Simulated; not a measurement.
# YbNi2: what a change of scf.algorithm, basis.ecutwfc does

All numbers are calculated (PBEsol, no spin polarisation, no spin-orbit coupling; PAW set soft_2, 420 eV, k-mesh 8×8×8), not measured. These are the settings of the reference run.

Cell:

```xyz
6
Lattice="0.0000 3.4997 3.4997 3.4997 0.0000 3.4997 3.4997 3.4997 0.0000" Properties=species:S:1:pos:R:3 pbc="T T T"
Yb    5.2495    5.2495    5.2495
Yb    3.4997    3.4997    3.4997
Ni    0.8749    0.8749    0.8749
Ni    0.8749    2.6247    2.6247
Ni    2.6247    0.8749    2.6247
Ni    2.6247    2.6247    0.8749
```

The reference run of this cell is solved again as a single point with these keys changed:

| key | reference run | changed run |
| --- | --- | --- |
| scf.algorithm | not typed | direct_min |
| basis.ecutwfc | 420 | 25.7 Ry |

**Question.** Does this change matter?

**Answer.** 

| quantity | reference run | changed run |
| --- | --- | --- |
| energy, changed less reference (meV an atom) | 0 | 14.0 |
| pressure (GPa) | 0.0 | 0.2 |
| largest force (eV/Å) | 0.00 | 0.00 |
| gap on the mesh (eV) | 0.00 | 0.00 |

The energy moves by 14 meV an atom (0.08 eV for the cell). It took 6 iterations from the trained starting density.

Caveats: the reference run: 4f shell without a U, which puts 4f levels too near the Fermi level; the reference run: a metal with Cr, Mn, Fe, Co or Ni was run without spin, and may be magnetic; a single point, atoms not relaxed again; the changed cutoff lies under the advised one, so the shift is an error of the basis.

Cost: of two timed runs behind this (inputs of 6 atoms), the shorter took 6.9 s of wall time and the longer 9.8 s, on 8 threads of Intel Xeon Platinum 8375C (Ice Lake). Among them: PBEsol cell relaxation, 9.8 s. Launch command: `dft run input.yaml --threads 8 --pin off --max-ram 14336MiB --backend cpu --events-out ev --progress --plain --runs-dir out`. The hosts were shared with other jobs. The program was a development build.
